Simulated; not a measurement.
Input

```yaml
crystal:
  lattice:
    - [-2.1786158656, 2.021243056, 1.4368643234]
    - [2.021243056, -2.1786158656, 1.4368643234]
    - [2.7602845561, 2.7602845561, -1.7250929125]
  atoms:
    - { symbol: Cr, position: [0.9874097015, 0.0125902985, 1.0], spin: 3.025 }
    - { symbol: Cr, position: [0.7625902985, 0.2374097015, 0.5], spin: -3.025 }
hamiltonian:
  xc: r2scan
  pseudopotentials:
    kind: paw
    paw:
      Cr: "pseudopotentials/Cr.paw"
basis:
  ecutwfc: 500
  fft_grid_basis: typed
kpoints:
  mp_grid: { grid: [15, 15, 10], shift: [0, 0, 0] }
magnetization:
  spin_polarized: true
scf:
  occupations: { method: fermi_dirac, width: 0.05 }
  lower_state_search: "off"
output:
  stress: true
  write_density: true
  write_potential: true
  elf: true
  volumetric_format: npy
```

and its output:

```
Engine: dft, x86_64-unknown-linux-gnu
Pseudopotentials: kind: paw
Pseudopotential: Cr, paw, valence charge 14, recommended cutoff 500 eV (meta_gga) 
Functional definition: r2SCAN
  parameter k0 = 0.174
  parameter k1 = 0.065
  parameter a1 = 4.9479
  exchange = r2scan_x(k0 = k0, k1 = k1, a1 = a1)
  correlation = r2scan_c
Crystal: 2 atoms, lattice volume = 32.174 Å³
Basis set: ecut = 500 eV, 805 PW (Γ), exchange–correlation on 100×100×128 points (64 copies of the dense FFT grid, shifted against one another)
Bands: 22, of which v1, the nominal top of the filled ones, is band 14 counted from 1 (13 counted from 0)
Symmetry: 2 space group operations
Space group: C2 (ITA 5), of the structure as read, at distance tolerance 3.2e-5 Å
Magnetic group: BNS 15.88 (UNI 95), of the structure as read, at distance tolerance 3.2e-5 Å
k-points: 608 of 2250 (time reversal used)
Non-local potential: Cr, projectors of the file, l = 0: 3, l = 1: 2, l = 2: 3, l = 3: 1
PAW form: soft (Blöchl's): semilocal exchange-correlation on the pseudo side does not see the compensation charge
PAW frozen core: Cr, regenerated for the run's functional (the file was generated under x = pbe(κ = 0.804, μ = 0.2195149727645171), c = pbe(β = 0.06672455060314922))
PAW one-centre angular grid: Cr, 590 points (default); XC on 160 Gauss nodes
Initial density: superposition of atomic densities (chi_scale 0.1, normalization cell)
Starting moments: Σ|m| = 6.05 μB on 2 of 2 sites
Starting magnetic order: antiferromagnet; an inversion exchanges its spin sublattices: spin-degenerate at every k-point
Initial wavefunctions: pseudopotential atomic-orbital guess
Functional: x = r2scan, c = r2scan; τ floored in thin density (d = 2e-4 eV/Å³)
SCF iter   1: F=-6759.649403 eV  HF=-6765.325170 eV  |F-HF|=5.68e0  |Δ(HF+E_count)|=         —  Δρ=8.02e-2 (↑8.02e-2 ↓8.02e-2)  dr2=7.42e0  dr2_τ=3.10e-2  dr2_m=7.73e-2  M=-0.000 μB ∫|m|=5.128 μB  β_m=0.30  ethr=3.10e-3  ⟨swp⟩=3.4  Hψ=101630  notcnv=0
SCF iter   2: F=-6763.356389 eV  HF=-6763.824126 eV  |F-HF|=4.68e-1  |Δ(HF+E_count)|=    1.50e0  Δρ=3.81e-2 (↑3.81e-2 ↓3.81e-2)  dr2=1.37e0  dr2_τ=1.60e-2  dr2_m=1.33e-1  M=0.000 μB ∫|m|=5.859 μB  β_m=0.30  ethr=3.10e-3  ⟨swp⟩=2.2  Hψ=61964  notcnv=0  defer=2252
Mixer restart at iter 2: flushing history
spin-set hold released at iteration 2 (the charge has settled, or the pull on large starting moments outlasts its swing): the magnetisation degrees of freedom join the quasi-Newton model from the next iteration; the mixer history was flushed
SCF iter   3: F=-6764.015699 eV  HF=-6763.859012 eV  |F-HF|=1.57e-1  |Δ(HF+E_count)|=   3.49e-2  Δρ=3.90e-2 (↑3.90e-2 ↓3.90e-2)  dr2=9.36e-2  dr2_τ=1.23e-2  dr2_m=4.07e-1  M=0.000 μB ∫|m|=6.326 μB  β_m=0.30  ethr=3.10e-3  ⟨swp⟩=2.3  Hψ=50753  notcnv=0  defer=2266  κ⁻¹=1.0e0(r=1)
SCF iter   4: F=-6764.065800 eV  HF=-6763.954133 eV  |F-HF|=1.12e-1  |Δ(HF+E_count)|=   9.51e-2  Δρ=3.36e-2 (↑3.36e-2 ↓3.36e-2)  dr2=4.00e-2  dr2_τ=7.12e-3  dr2_m=3.12e-1  M=-0.000 μB ∫|m|=6.485 μB  β_m=0.30  ethr=3.34e-4  ⟨swp⟩=2.0  Hψ=39960  notcnv=0  defer=2274  κ⁻¹=1.6e-2(r=2)
Error: SIGTERM received: cancelled by the caller after 4 completed SCF iterations
```

The calculation hadn't finished when its time ran out.

Cost: the r2SCAN equation of state behind this (2 atoms in its input) was stopped at its time limit after 82 s of wall time on one thread of Intel Xeon Platinum 8259CL (Skylake/Cascade Lake). Command: `dft run input.yaml --threads 1 --pin off --max-ram 3584MiB --backend cpu --events-out ev --progress --plain --runs-dir out`. The host was shared, so the time is rough. The program was a development build.
